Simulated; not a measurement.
# GdCo2B2 (ThCr2Si2 type): how the settings move a single-point run

Aim: see which settings change the result for GdCo2B2 (ThCr2Si2 type), by how much, and at what cost.

Method: reference: DFT PBE+U, scalar-relativistic, plane waves, PAW.

4 further runs of the same task are left out: 1 for a known fault of the program, 3 that didn't finish.

### Step 1. The starting structure

It takes space group I4/mmm (No. 139, tetragonal). Conventional cell: a = 3.558 Å, b = 3.558 Å, c = 9.623 Å, α = 90.00°, β = 90.00°, γ = 90.00°. Gd (site symmetry 4/mmm) has 10 B at 2.93 to 3.31 Å and 8 Co at 2.99 Å as nearest neighbours. Around Co (site symmetry -4m2) lie 4 B at 2.00 Å. B (site symmetry 4mm) has 4 Co at 2.00 Å as nearest neighbours.

Structure file:

```cif
data_structure
_symmetry_space_group_name_H-M 'P 1'
_symmetry_Int_Tables_number 1
_cell_length_a 5.4295
_cell_length_b 5.4295
_cell_length_c 5.4295
_cell_angle_alpha 141.748
_cell_angle_beta 141.748
_cell_angle_gamma 55.208
_cell_volume 60.91
loop_
_atom_site_label
_atom_site_type_symbol
_atom_site_fract_x
_atom_site_fract_y
_atom_site_fract_z
_atom_site_occupancy
Gd1 Gd 0.00000 0.00000 0.00000 1
Co1 Co 0.75000 0.25000 0.50000 1
Co2 Co 0.25000 0.75000 0.50000 1
B1 B 0.34384 0.34384 0.00000 1
B2 B 0.65616 0.65616 0.00000 1
```

### Step 2. The reference run

File input.yaml:

```yaml
crystal:
  lattice:
    - [-1.7789638565, 1.7789638565, 4.8115016423]
    - [1.7789638565, -1.7789638565, 4.8115016423]
    - [1.7789638565, 1.7789638565, -4.8115016423]
  atoms:
    - { symbol: Gd, position: [0.0, 0.0, 0.0], spin: 7.78 }
    - { symbol: Co, position: [0.75, 0.25, 0.5], spin: -0.05 }
    - { symbol: Co, position: [0.25, 0.75, 0.5], spin: -0.05 }
    - { symbol: B, position: [0.3438421256, 0.3438421256, 0.0] }
    - { symbol: B, position: [0.6561578744, 0.6561578744, 0.0] }
basis:
  ecutwfc: 420
  ecutrho_ratio: 4
kpoints:
  mp_grid: { grid: [10, 10, 10] }
  band_path:
    path:
      - [[0.0, 0.0, 0.0], [0.0, 0.0, 0.5], [0.25, 0.25, 0.25], [0.0, 0.5, 0.0], [0.0, 0.0, 0.0], [0.5, 0.5, -0.5], [0.28417535, 0.71582465, -0.28417535]]
      - [[-0.28417535, 0.28417535, 0.28417535], [0.0, 0.0, 0.0]]
      - [[0.0, 0.0, 0.5], [-0.0683507, 0.0683507, 0.5]]
      - [[0.5, 0.5, -0.0683507], [0.5, 0.5, -0.5]]
    npoints: 14
hamiltonian:
  xc: pbe
  hubbard: { sites: [{ species: Gd, l: f, u_eff: 6.0 }] }
scf:
  occupations: { method: gaussian, width: 0.05 }
  lower_state_search: "off"
  n_extra_bands: 26
output:
  forces: true
  stress: true
  eigenvalues: true
  populations: true
  hubbard: { sites: [{ species: Gd, l: f }] }
  dos: { projected: true, de: 0.02, nscf_kmesh: { grid: [15, 15, 15] } }
  bader: true
  write_density: true
  write_potential: true
  elf: true
  volumetric_format: npy
magnetization:
  spin_polarized: true
checkpoint:
  read: start.run
  write: ck
  compress: false
  write_wavefunctions: false
  write_every: 100000
```

Run with:

```bash
> dft run input.yaml --threads 4 --pin off --max-ram 8192MiB --backend cpu --events-out ev --progress --plain --runs-dir out
```

### Step 3. Variant: scf.algorithm density_mixing, lower_state_search left out

File input.yaml:

```yaml
crystal:
  lattice:
    - [-1.7789638565, 1.7789638565, 4.8115016423]
    - [1.7789638565, -1.7789638565, 4.8115016423]
    - [1.7789638565, 1.7789638565, -4.8115016423]
  atoms:
    - { symbol: Gd, position: [0.0, 0.0, 0.0], spin: 7.0 }
    - { symbol: Co, position: [0.75, 0.25, 0.5], spin: -1.5 }
    - { symbol: Co, position: [0.25, 0.75, 0.5], spin: -1.5 }
    - { symbol: B, position: [0.3438421256, 0.3438421256, 0.0] }
    - { symbol: B, position: [0.6561578744, 0.6561578744, 0.0] }
basis:
  ecutwfc: 420
  ecutrho_ratio: 4
kpoints:
  mp_grid: { grid: [10, 10, 10] }
hamiltonian:
  xc: pbe
  hubbard: { sites: [{ species: Gd, l: f, u_eff: 6.0 }] }
scf:
  occupations: { method: gaussian, width: 0.05 }
  algorithm: density_mixing
output:
  forces: true
  stress: true
magnetization:
  spin_polarized: true
```

### Step 4. Variant: xc_grid 3, chi_scale 0.3, lower_state_search left out

File input.yaml:

```yaml
crystal:
  lattice:
    - [-1.7789638565, 1.7789638565, 4.8115016423]
    - [1.7789638565, -1.7789638565, 4.8115016423]
    - [1.7789638565, 1.7789638565, -4.8115016423]
  atoms:
    - { symbol: Gd, position: [0.0, 0.0, 0.0], spin: 7.0 }
    - { symbol: Co, position: [0.75, 0.25, 0.5], spin: -1.5 }
    - { symbol: Co, position: [0.25, 0.75, 0.5], spin: -1.5 }
    - { symbol: B, position: [0.3438421256, 0.3438421256, 0.0] }
    - { symbol: B, position: [0.6561578744, 0.6561578744, 0.0] }
basis:
  ecutwfc: 420
  ecutrho_ratio: 4
  xc_grid: 3
kpoints:
  mp_grid: { grid: [10, 10, 10] }
hamiltonian:
  xc: pbe
  hubbard: { sites: [{ species: Gd, l: f, u_eff: 6.0 }] }
scf:
  occupations: { method: gaussian, width: 0.05 }
  initial_density: { chi_scale: 0.3 }
output:
  forces: true
  stress: true
  write_density: true
  write_potential: true
  elf: true
  volumetric_format: npy
magnetization:
  spin_polarized: true
```

### Step 5. A run with other settings

File input.yaml:

```yaml
crystal:
  lattice:
    - [-1.7789638565, 1.7789638565, 4.8115016423]
    - [1.7789638565, -1.7789638565, 4.8115016423]
    - [1.7789638565, 1.7789638565, -4.8115016423]
  atoms:
    - { symbol: Gd, position: [0.0, 0.0, 0.0], spin: 7.0 }
    - { symbol: Co, position: [0.75, 0.25, 0.5], spin: -1.5 }
    - { symbol: Co, position: [0.25, 0.75, 0.5], spin: -1.5 }
    - { symbol: B, position: [0.3438421256, 0.3438421256, 0.0] }
    - { symbol: B, position: [0.6561578744, 0.6561578744, 0.0] }
basis:
  ecutwfc: 420
  ecutrho_ratio: 4
kpoints:
  mp_grid: { grid: [10, 10, 10] }
hamiltonian:
  xc: r2scan
  hubbard: { sites: [{ species: Gd, l: f, u_eff: 6.0 }] }
  pseudopotentials: { kind: nc, accuracy: standard }
scf:
  occupations: { method: gaussian, width: 0.05 }
output:
  forces: true
  stress: true
magnetization:
  spin_polarized: true
```

(Steps that only read results are left out.)

What does the calculation give? Wanted: for each run, ending; energy change; pressure; gap; abs. moment; force.

The runs gave:

```
                                                                                                    run     ending  energy change  pressure (GPa)  gap (eV)  abs. moment (μB)  force (eV/Å)  cycles    time
                                                                                              reference  converged              0             0.0      0.00              7.36          0.00       -    47 s
                                           1: scf.algorithm density_mixing, lower_state_search left out  converged   0.0 meV/atom             0.0      0.00              7.36          0.00      19    23 s
                                               2: xc_grid 3, chi_scale 0.3, lower_state_search left out  converged   0.0 meV/atom             0.0      0.00              7.36          0.00      22    36 s
3: xc r2scan, pseudopotentials.kind nc, pseudopotentials.accuracy standard, lower_state_search left out    refused              -               -         -                 -             -       -  0.03 s
```

Times don't compare one to one where runs were asked for different outputs or read a saved state (see the inputs); cycles may leave out searches for a lower state.

Residual by cycle in the longest SCF loop of each run; runs are numbered as in the table. The quantity is the density residual dr2, in eV.

```
cycle  reference    run 1    run 2
    1    2.3e-10  0.00209      608
    2     1.2e-9    0.176      143
    3          -   0.0408     1.82
    4          -  0.00154    0.222
    5          -   3.2e-4     1.12
    6          -   2.2e-4   0.0301
    7          -   3.0e-5    0.281
    8          -   1.2e-5   0.0175
    9          -   1.1e-7   0.0102
   10          -   3.9e-8  0.00783
   11          -   1.2e-9   5.5e-4
   12          -        -   1.7e-4
```

**Reading.** Of the converged runs whose energies compare with the reference's, none moves it noticeably. 1 of the 3 altered inputs did not end normally.
